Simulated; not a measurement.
Here is an unrelaxed guess for Sb2As2C.

```
CELL_PARAMETERS angstrom
-1.72598 3.40389 4.50486
1.72598 -3.40389 4.50486
1.72598 3.40389 -4.50486
ATOMIC_POSITIONS crystal
Sb 0.21600 0.50000 0.71600
Sb 0.78400 0.50000 0.28400
As 0.30800 0.80800 0.50000
As 0.69200 0.19200 0.50000
C 0.00000 0.00000 0.00000
```

Method: DFT PBE, scalar-relativistic, plane waves, PAW. Plane waves to 420 eV, a k mesh through Γ of 6×6×6 on the computed 5-atom cell and Gaussian smearing (0.10 eV); no spin polarisation.

Energies over the elements count from the elements' standard structures at the same level, with no fitted energy shifts.

Q: Estimate its pressure, forces and energy as it stands.

A: The pressure is -0.8 GPa (the mean over three directions, positive in compression), the largest force is 2.01 eV/Å, and the energy is +1.07 eV/atom against the elements. The shortest distance is 2.27 Å.

Q: How much does it gain on relaxing, and where does it end?

A: Relaxing gains about 0.14 eV/atom (the start's value is from the coarse mesh, so the gain is rough) in 22 ionic steps and ends at +0.93 eV/atom on the finer mesh. The symmetry stays Immm (No. 71). The volume per atom grows by 5.3 %, from 21.2 to 22.3 Å³. The shortest distance goes from 2.27 Å (Sb–C) to 2.25 Å (Sb–C). Conventional cell: a = 3.196 Å, b = 7.967 Å, c = 8.761 Å. Around Sb lie 2 C at 2.25 Å; As has 1 As at 2.51 Å; C has 4 Sb at 2.25 Å.

The last run used a 12×12×12 mesh for its 5-atom cell and Gaussian smearing of 0.10 eV. Weakly bound directions are ill-defined at this level, which has no dispersion term. Spin–orbit coupling, which can matter for Sb, is left out. The reference forms of As and C are held partly by dispersion forces, which this level lacks. The relaxation can't lower the symmetry of the start. Symmetry constrained the relaxation, so the result can be a saddle point. Another cell of Sb2As2C relaxed alike, in P6_3/mmc, lies 212 meV/atom lower, so this cell isn't the stable form at this level.

Wall times, where recorded: PBE single point (5 atoms), 10 s; PBE cell relaxation (4 runs, 5 to 10 atoms), 67 s to 17 min each. They ran on one thread of Intel Xeon at 2.7 GHz. Launch command: `dft run input.yaml --threads 1 --pin off --max-ram 2560MiB --backend cpu --events-out ev --progress --plain --runs-dir out`. Each time covers all that its run computed. The hosts were shared, and the program was a development build.
